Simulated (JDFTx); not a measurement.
The system is MoP.

```xyz
2
Lattice="0.0000 2.4757 2.4757 2.4757 0.0000 2.4757 2.4757 2.4757 0.0000" Properties=species:S:1:pos:R:3 pbc="T T T"
Mo    2.4757    2.4757    2.4757
P     0.0000    0.0000    0.0000
```

The cell was built by a generator and needn't be a form met in nature.

Base run:

- Program: JDFTx 1.7.0 (patched build)
- Functional: PBE
- Potentials or basis: PseudoDojo-SR-PBE-0.5-standard with smoothed tails
- Cutoff: 1088 eV
- Density cutoff: 8708 eV
- k mesh: 9 × 9 × 9
- Occupations: fermi-dirac, width 0.05 eV
- Spin: no spin polarisation
- Hubbard terms: Mo d U = 3 eV

Its results: band gap on the k mesh none (metal or under the smearing width); pressure -6.4 GPa.

The run is repeated on the same cell with these changes: hubbard terms from Mo d U = 3 eV to Mo d U = 4 eV. What comes out?

Band gap on the k mesh none (metal or under the smearing width); pressure -8.8 GPa.

Caveats: the empty levels aren't tightly converged; U without spin polarisation on a metal has little footing; the U is typed as a test and isn't derived for this compound.

Of two timed runs behind this (inputs of 2 atoms), the shorter took 62 s of wall time and the longer 74 s, on one thread of Arm Neoverse V2. Launch command: `jdftx -c 1 -i MoP.in -o MoP.out`. The hosts were shared with other jobs.
